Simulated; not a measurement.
The calculation used an electronic-structure code, DFT PBE, scalar-relativistic, plane waves, PAW. All cells share a 420 eV cutoff and Γ-centred k meshes spaced about 0.3 Å⁻¹ or finer (0.25 for metals, 2π included). No spin polarisation in the final relaxations.

These are static total energies at zero pressure. All come from trial cells, and lower structures may exist.

Question: These unrelaxed guesses for Cd₂Se₃ are each relaxed within their symmetry. Order them by the energy at which they end, lowest first.
A.

```cif
data_structure
_symmetry_space_group_name_H-M 'P3m1'
_symmetry_Int_Tables_number 156
_cell_length_a 4.3000
_cell_length_b 4.3000
_cell_length_c 9.4000
_cell_angle_alpha 90.000
_cell_angle_beta 90.000
_cell_angle_gamma 120.000
_cell_volume 150.52
loop_
_atom_site_label
_atom_site_type_symbol
_atom_site_symmetry_multiplicity
_atom_site_Wyckoff_symbol
_atom_site_fract_x
_atom_site_fract_y
_atom_site_fract_z
_atom_site_occupancy
Cd1 Cd 1 b 0.33333 0.66667 0.09400 1
Cd2 Cd 1 a 0.00000 0.00000 0.46700 1
Se1 Se 1 b 0.33333 0.66667 0.37300 1
Se2 Se 1 a 0.00000 0.00000 0.00000 1
Se3 Se 1 a 0.00000 0.00000 0.74700 1
```

B.

```cif
data_structure
_symmetry_space_group_name_H-M 'R-3m:H'
_symmetry_Int_Tables_number 166
_cell_length_a 4.1000
_cell_length_b 4.1000
_cell_length_c 26.5000
_cell_angle_alpha 90.000
_cell_angle_beta 90.000
_cell_angle_gamma 120.000
_cell_volume 385.78
loop_
_atom_site_label
_atom_site_type_symbol
_atom_site_symmetry_multiplicity
_atom_site_Wyckoff_symbol
_atom_site_fract_x
_atom_site_fract_y
_atom_site_fract_z
_atom_site_occupancy
Cd1 Cd 6 c 0.33333 0.66667 0.06667 1
Se1 Se 6 c 0.66667 0.33333 0.12333 1
Se2 Se 3 a 0.00000 0.00000 0.00000 1
```

C.

```cif
data_structure
_symmetry_space_group_name_H-M 'R-3m:H'
_symmetry_Int_Tables_number 166
_cell_length_a 6.1205
_cell_length_b 6.1205
_cell_length_c 14.9045
_cell_angle_alpha 90.000
_cell_angle_beta 90.000
_cell_angle_gamma 120.000
_cell_volume 483.52
loop_
_atom_site_label
_atom_site_type_symbol
_atom_site_symmetry_multiplicity
_atom_site_Wyckoff_symbol
_atom_site_fract_x
_atom_site_fract_y
_atom_site_fract_z
_atom_site_occupancy
Cd1 Cd 6 c 0.33333 0.66667 0.88610 1
Se1 Se 6 c 0.33333 0.66667 0.59684 1
Se2 Se 3 b 0.33333 0.66667 0.16667 1
```

D.

```cif
data_structure
_symmetry_space_group_name_H-M 'P-6m2'
_symmetry_Int_Tables_number 187
_cell_length_a 4.8315
_cell_length_b 4.8315
_cell_length_c 5.9928
_cell_angle_alpha 90.000
_cell_angle_beta 90.000
_cell_angle_gamma 120.000
_cell_volume 121.15
loop_
_atom_site_label
_atom_site_type_symbol
_atom_site_symmetry_multiplicity
_atom_site_Wyckoff_symbol
_atom_site_fract_x
_atom_site_fract_y
_atom_site_fract_z
_atom_site_occupancy
Cd1 Cd 1 a 0.00000 0.00000 0.00000 1
Cd2 Cd 1 d 0.33333 0.66667 0.50000 1
Se1 Se 2 i 0.66667 0.33333 0.24227 1
Se2 Se 1 b 0.00000 0.00000 0.50000 1
```

Answer: C (ends in R-3m, 0 meV/atom), B (ends in R-3m, tetradymite type, 150 meV/atom), D (ends in P-6m2, 176 meV/atom), A (ends in P3m1, 202 meV/atom).

No dispersion correction is applied, so the spacing and binding between layers, chains or molecules are poorly described (R-3m at 23.8 Å³/atom, P-6m2), and this can change margins and order among such cells. Cells relaxed within their symmetry can be saddle points. Some candidate types were left out of the draw beforehand, so a known form may be missing.

Time and hardware: 8 of the runs behind this (inputs of 5 atoms; 1 unconverged or failed) lasted 32 s to 7.5 min of wall time each (median 3.2 min), on one thread of Arm Neoverse V2. Launch command: `dft run input.yaml --threads 1 --pin off --max-ram 2560MiB --backend cpu --events-out ev --progress --plain --runs-dir out`. The hosts were shared, and the program was a development build.
